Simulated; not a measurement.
YbF₂: levels along high-symmetry lines

```xyz
3
Lattice="0.0000 2.8244 2.8244 2.8244 0.0000 2.8244 2.8244 2.8244 0.0000" Properties=species:S:1:pos:R:3 pbc="T T T"
Yb    0.0000    0.0000    0.0000
F     1.4122    1.4122    1.4122
F     4.2366    4.2366    4.2366
```

Atoms are numbered in the order listed.

The cell was built from the fluorite type and relaxed in the same program, and has space group Fm-3m; it needn't be a known or the stable phase.

Where the f shell is localised, expect the real compound to differ from this run without U.

No spin–orbit coupling, which matters for the heavy atoms here.

Level of theory: DFT, PBE, all-electron LAPW, scalar-relativistic.

Sampling and basis: a Γ-centred 13×13×13 k mesh, Fermi–Dirac smearing of 0.08 eV, basis error target 1 meV/atom, no spin polarisation.

Points in fractions of the reciprocal vectors of this cell: Γ (0, 0, 0), X (0.5, 0, 0.5), U (0.625, 0.25, 0.625), K (0.375, 0.375, 0.75), L (0.5, 0.5, 0.5), W (0.5, 0.25, 0.75). The path joins them by straight lines in the order Γ–X–U–K–Γ–L–W–X; legs that retrace an earlier one aren't tabulated. Energies are in eV from the Fermi level.

Q: Metal or insulator at this level of theory?

A: No gap opens: metallic or semimetallic.

Q: Tabulate bands 23 to 30, counted from the lowest band of the run, along the path.

A: 
```json
{"k (1/Å)": "0.00", "point": "Γ", "band 23": "-0.43", "band 24": "-0.43", "band 25": "-0.42", "band 26": "-0.42", "band 27": "-0.42", "band 28": "-0.40", "band 29": "3.18", "band 30": "3.18"}
{"k (1/Å)": "0.28", "point": "", "band 23": "-0.43", "band 24": "-0.43", "band 25": "-0.42", "band 26": "-0.42", "band 27": "-0.39", "band 28": "-0.30", "band 29": "3.01", "band 30": "3.36"}
{"k (1/Å)": "0.56", "point": "", "band 23": "-0.46", "band 24": "-0.44", "band 25": "-0.42", "band 26": "-0.42", "band 27": "-0.38", "band 28": "1.06", "band 29": "2.58", "band 30": "3.86"}
{"k (1/Å)": "0.83", "point": "", "band 23": "-0.48", "band 24": "-0.45", "band 25": "-0.42", "band 26": "-0.42", "band 27": "-0.35", "band 28": "1.37", "band 29": "3.76", "band 30": "3.86"}
{"k (1/Å)": "1.11", "point": "X", "band 23": "-0.49", "band 24": "-0.45", "band 25": "-0.42", "band 26": "-0.42", "band 27": "-0.34", "band 28": "1.16", "band 29": "3.45", "band 30": "4.73"}
{"k (1/Å)": "1.21", "point": "", "band 23": "-0.49", "band 24": "-0.45", "band 25": "-0.42", "band 26": "-0.42", "band 27": "-0.34", "band 28": "1.18", "band 29": "3.46", "band 30": "4.68"}
{"k (1/Å)": "1.31", "point": "", "band 23": "-0.48", "band 24": "-0.45", "band 25": "-0.43", "band 26": "-0.42", "band 27": "-0.34", "band 28": "1.26", "band 29": "3.50", "band 30": "4.53"}
{"k (1/Å)": "1.41", "point": "", "band 23": "-0.48", "band 24": "-0.45", "band 25": "-0.44", "band 26": "-0.42", "band 27": "-0.34", "band 28": "1.38", "band 29": "3.57", "band 30": "4.32"}
{"k (1/Å)": "1.51", "point": "U", "band 23": "-0.47", "band 24": "-0.45", "band 25": "-0.45", "band 26": "-0.42", "band 27": "-0.34", "band 28": "1.51", "band 29": "3.63", "band 30": "4.08"}
{"k (1/Å)": "1.68", "point": "", "band 23": "-0.47", "band 24": "-0.45", "band 25": "-0.45", "band 26": "-0.42", "band 27": "-0.34", "band 28": "1.61", "band 29": "3.72", "band 30": "3.94"}
{"k (1/Å)": "1.85", "point": "", "band 23": "-0.47", "band 24": "-0.45", "band 25": "-0.44", "band 26": "-0.43", "band 27": "-0.34", "band 28": "1.67", "band 29": "3.84", "band 30": "3.88"}
{"k (1/Å)": "2.02", "point": "", "band 23": "-0.47", "band 24": "-0.45", "band 25": "-0.45", "band 26": "-0.42", "band 27": "-0.34", "band 28": "1.61", "band 29": "3.72", "band 30": "3.94"}
{"k (1/Å)": "2.19", "point": "K", "band 23": "-0.47", "band 24": "-0.45", "band 25": "-0.45", "band 26": "-0.42", "band 27": "-0.34", "band 28": "1.51", "band 29": "3.63", "band 30": "4.08"}
{"k (1/Å)": "2.48", "point": "", "band 23": "-0.46", "band 24": "-0.46", "band 25": "-0.46", "band 26": "-0.42", "band 27": "-0.35", "band 28": "1.83", "band 29": "3.46", "band 30": "3.49"}
{"k (1/Å)": "2.78", "point": "", "band 23": "-0.45", "band 24": "-0.44", "band 25": "-0.44", "band 26": "-0.42", "band 27": "-0.37", "band 28": "1.15", "band 29": "3.15", "band 30": "3.27"}
{"k (1/Å)": "3.07", "point": "", "band 23": "-0.43", "band 24": "-0.43", "band 25": "-0.43", "band 26": "-0.42", "band 27": "-0.39", "band 28": "-0.24", "band 29": "3.13", "band 30": "3.26"}
{"k (1/Å)": "3.37", "point": "Γ", "band 23": "-0.43", "band 24": "-0.43", "band 25": "-0.42", "band 26": "-0.42", "band 27": "-0.42", "band 28": "-0.40", "band 29": "3.18", "band 30": "3.18"}
{"k (1/Å)": "3.61", "point": "", "band 23": "-0.44", "band 24": "-0.43", "band 25": "-0.43", "band 26": "-0.42", "band 27": "-0.42", "band 28": "-0.39", "band 29": "3.19", "band 30": "3.19"}
{"k (1/Å)": "3.85", "point": "", "band 23": "-0.46", "band 24": "-0.43", "band 25": "-0.42", "band 26": "-0.42", "band 27": "-0.38", "band 28": "0.62", "band 29": "3.24", "band 30": "3.24"}
{"k (1/Å)": "4.09", "point": "", "band 23": "-0.47", "band 24": "-0.43", "band 25": "-0.41", "band 26": "-0.41", "band 27": "-0.37", "band 28": "1.89", "band 29": "3.30", "band 30": "3.30"}
{"k (1/Å)": "4.33", "point": "L", "band 23": "-0.48", "band 24": "-0.43", "band 25": "-0.41", "band 26": "-0.41", "band 27": "-0.36", "band 28": "3.10", "band 29": "3.25", "band 30": "3.33"}
{"k (1/Å)": "4.53", "point": "", "band 23": "-0.47", "band 24": "-0.43", "band 25": "-0.42", "band 26": "-0.42", "band 27": "-0.36", "band 28": "2.51", "band 29": "3.23", "band 30": "3.41"}
{"k (1/Å)": "4.72", "point": "", "band 23": "-0.47", "band 24": "-0.45", "band 25": "-0.43", "band 26": "-0.43", "band 27": "-0.35", "band 28": "1.96", "band 29": "3.53", "band 30": "3.63"}
{"k (1/Å)": "4.92", "point": "", "band 23": "-0.47", "band 24": "-0.45", "band 25": "-0.44", "band 26": "-0.43", "band 27": "-0.34", "band 28": "1.67", "band 29": "3.84", "band 30": "3.88"}
{"k (1/Å)": "5.12", "point": "W", "band 23": "-0.48", "band 24": "-0.45", "band 25": "-0.45", "band 26": "-0.44", "band 27": "-0.34", "band 28": "1.59", "band 29": "3.96", "band 30": "3.99"}
{"k (1/Å)": "5.26", "point": "", "band 23": "-0.48", "band 24": "-0.45", "band 25": "-0.44", "band 26": "-0.43", "band 27": "-0.34", "band 28": "1.51", "band 29": "3.74", "band 30": "4.08"}
{"k (1/Å)": "5.39", "point": "", "band 23": "-0.48", "band 24": "-0.45", "band 25": "-0.43", "band 26": "-0.43", "band 27": "-0.34", "band 28": "1.35", "band 29": "3.57", "band 30": "4.36"}
{"k (1/Å)": "5.53", "point": "", "band 23": "-0.49", "band 24": "-0.45", "band 25": "-0.42", "band 26": "-0.42", "band 27": "-0.34", "band 28": "1.21", "band 29": "3.48", "band 30": "4.62"}
{"k (1/Å)": "5.67", "point": "X", "band 23": "-0.49", "band 24": "-0.45", "band 25": "-0.42", "band 26": "-0.42", "band 27": "-0.34", "band 28": "1.16", "band 29": "3.45", "band 30": "4.73"}
```

The run behind this (3 atoms in its input) took 64 s on one thread (processor not recorded). The program was a development build.
